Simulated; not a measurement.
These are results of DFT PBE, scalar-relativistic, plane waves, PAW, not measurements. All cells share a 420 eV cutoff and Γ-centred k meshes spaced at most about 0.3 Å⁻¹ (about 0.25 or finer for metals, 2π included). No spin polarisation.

Temperature and zero-point effects are left out.

Compare these two cells of Al2B3Sb5, each relaxed at this level.

1.

```yaml
crystal:
  lattice:
    - [-1.97985, 1.97985, 14.44315]
    - [1.97985, -1.97985, 14.44315]
    - [1.97985, 1.97985, -14.44315]
  atoms:
    - { symbol: Al, position: [0.80864, 0.80864, 0.00000] }
    - { symbol: Al, position: [0.19136, 0.19136, 0.00000] }
    - { symbol: B, position: [0.58764, 0.58764, 0.00000] }
    - { symbol: B, position: [0.00000, 0.00000, 0.00000] }
    - { symbol: B, position: [0.41236, 0.41236, 0.00000] }
    - { symbol: Sb, position: [0.25000, 0.75000, 0.50000] }
    - { symbol: Sb, position: [0.63179, 0.13179, 0.50000] }
    - { symbol: Sb, position: [0.04387, 0.54387, 0.50000] }
    - { symbol: Sb, position: [0.45614, 0.95613, 0.50000] }
    - { symbol: Sb, position: [0.86821, 0.36821, 0.50000] }
```

2.

```yaml
crystal:
  lattice:
    - [-1.97955, 1.97955, 14.50250]
    - [1.97955, -1.97955, 14.50250]
    - [1.97955, 1.97955, -14.50250]
  atoms:
    - { symbol: Al, position: [0.85323, 0.35323, 0.50000] }
    - { symbol: Al, position: [0.64677, 0.14677, 0.50000] }
    - { symbol: B, position: [0.25000, 0.75000, 0.50000] }
    - { symbol: B, position: [0.45648, 0.95647, 0.50000] }
    - { symbol: B, position: [0.04353, 0.54353, 0.50000] }
    - { symbol: Sb, position: [0.70599, 0.70599, 0.00000] }
    - { symbol: Sb, position: [0.29401, 0.29401, 0.00000] }
    - { symbol: Sb, position: [0.91246, 0.91246, 0.00000] }
    - { symbol: Sb, position: [0.50000, 0.50000, 0.00000] }
    - { symbol: Sb, position: [0.08754, 0.08754, 0.00000] }
```

Question: Which arrangement of the elements on these sites is preferred, and by what margin?

Answer: Cell 1 is lower, by 22 meV/atom. The two share one framework of sites and differ in which element sits where. Cell 1 has Al and B ordered on zinc blende sites, space group I-4m2 (No. 119), 22.6 Å³/atom and no gap on its mesh; cell 2 has Al and B ordered on zinc blende sites, space group I-4m2 (No. 119), 22.7 Å³/atom and a gap of 0.10 eV. Counting Sb atoms around Al and B (those within 1.25 times the shortest such distance or 1.15 times the sum of covalent radii, 1.27 where that leaves under three), cell 1 and cell 2 both have Al 4, B 4. Even the lower one lies +0.29 eV/atom against the reference forms of the elements (uncorrected), so neither is stable at this level. Both come from invented guesses.

The k mesh leaves some 4 meV/atom of noise in the energy of each metallic cell. These runs have no spin–orbit coupling, which can matter for Sb. Kohn–Sham gaps at this level usually fall short of measured ones. The missing spin–orbit coupling can work the other way here. Cells relaxed within their symmetry can be saddle points.
